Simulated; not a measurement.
Theory: DFT PBE, scalar-relativistic, plane waves, PAW. All cells share a 420 eV cutoff and Γ-centred k meshes spaced at most about 0.3 Å⁻¹ (about 0.25 or finer for metals, 2π included). Spin is collinear in cells that carry moments; the others ran without spin or lost their moments.

All energies are static (0 K, no zero-point motion).

Problem. Order these relaxed structures of TaMn₂N₃ by energy, lowest first, with the energy over the lowest of them.
A.
(parallel moments up to 2.1 μB, with smaller opposite ones on N and Ta)
```cif
data_structure
_symmetry_space_group_name_H-M 'P4/mmm'
_symmetry_Int_Tables_number 123
_cell_length_a 2.9676
_cell_length_b 2.9676
_cell_length_c 7.6660
_cell_angle_alpha 90.000
_cell_angle_beta 90.000
_cell_angle_gamma 90.000
_cell_volume 67.51
loop_
_atom_site_label
_atom_site_type_symbol
_atom_site_symmetry_multiplicity
_atom_site_Wyckoff_symbol
_atom_site_fract_x
_atom_site_fract_y
_atom_site_fract_z
_atom_site_occupancy
Ta1 Ta 1 a 0.00000 0.00000 0.00000 1
Mn1 Mn 2 h 0.50000 0.50000 0.73166 1
N1 N 1 c 0.50000 0.50000 0.00000 1
N2 N 1 b 0.00000 0.00000 0.50000 1
N3 N 1 d 0.50000 0.50000 0.50000 1
```

B.
(no moments)
```cif
data_structure
_symmetry_space_group_name_H-M 'P6/mmm'
_symmetry_Int_Tables_number 191
_cell_length_a 4.8037
_cell_length_b 4.8037
_cell_length_c 2.7639
_cell_angle_alpha 90.000
_cell_angle_beta 90.000
_cell_angle_gamma 120.000
_cell_volume 55.23
loop_
_atom_site_label
_atom_site_type_symbol
_atom_site_symmetry_multiplicity
_atom_site_Wyckoff_symbol
_atom_site_fract_x
_atom_site_fract_y
_atom_site_fract_z
_atom_site_occupancy
Ta1 Ta 1 a 0.00000 0.00000 0.00000 1
Mn1 Mn 2 d 0.33333 0.66667 0.50000 1
N1 N 3 f 0.50000 0.00000 0.00000 1
```

Solution. B (0 meV/atom), A (514 meV/atom). Forms: B P6/mmm; A P4/mmm. Counting N atoms around Mn and Ta (those within 1.25 times the shortest such distance or 1.15 times the sum of covalent radii, 1.27 where that leaves under three; a plus sign parts nearer from farther groups): B has Ta 6, Mn 6; A has Ta 4, Mn 1+1. Both come from invented guesses. Even the lowest of the cells shown lies +0.17 eV/atom against the elements.

These runs have no spin–orbit coupling, which can matter for Ta. Another magnetic order may lie lower. Cells relaxed within their symmetry can be saddle points. Some candidate types were left out of the draw beforehand, so a known form may be missing.
